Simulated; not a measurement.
Computed with DFT PBE, scalar-relativistic, plane waves, PAW. Cutoff 420 eV, Γ-centred meshes of about 0.25 Å⁻¹ or finer for metals and 0.3 Å⁻¹ for insulators (2π included), Gaussian smearing. No spin polarisation.

All energies are static (0 K, no zero-point motion).

Two forms of Tl₃O were relaxed alike.

A. Space group Amm2 (No. 38), orthorhombic, a = 8.356 Å, b = 5.613 Å, c = 5.816 Å. Tl on a site of symmetry mm2 has 1 O at 2.40 Å and 2 O at 2.85 Å; Tl on a site of symmetry m is surrounded by 1 O at 2.31 Å; around O lie 3 Tl at 2.31–2.40 Å and 2 Tl at 2.85 Å.

B. Space group P-6m2 (No. 187), hexagonal, a = 7.047 Å, c = 3.312 Å. Tl is surrounded by 2 O at 2.59 Å; O has 6 Tl at 2.59 Å and 2 O at 3.31 Å.

Question: Which would you expect to be lower, and how large is the difference?

Answer: A is lower, by 42 meV/atom. A has space group Amm2 (No. 38), 34.1 Å³/atom and no gap on its mesh; B has space group P-6m2 (No. 187), 35.6 Å³/atom and no gap. Counting Tl atoms around O (those within 1.25 times the shortest such distance or 1.15 times the sum of covalent radii; a plus sign parts nearer from farther groups; the shortest distance is added where it is long for a bond), A has O 3+2 and B has O 6 from 2.6 Å. The denser one is the lower, and pressure would at first widen the difference. Both come from trial cells of a structure search, whose lowest cell (C2/m, 27.0 Å³/atom) lies 121 meV/atom below the lower of the two.

Spin–orbit coupling, which can matter for Tl, is left out. In Amm2, P-6m2 an odd number of electrons in the primitive cell allows no gap without spin; a larger cell or a magnetic state could open one. Cells relaxed within their symmetry can be saddle points. Some types were kept out of the candidates beforehand, so the set may lack a known form.

Time and hardware: 3 of the runs behind this (PBE cell relaxation; inputs of 4 atoms) took 79 s to 5.8 min of wall time each, on one thread of Intel Xeon at 2.7 GHz. Launch command: `dft run input.yaml --threads 1 --pin off --max-ram 2560MiB --backend cpu --events-out ev --progress --plain --runs-dir out`. The hosts were shared, so the times are rough. The program was a development build.
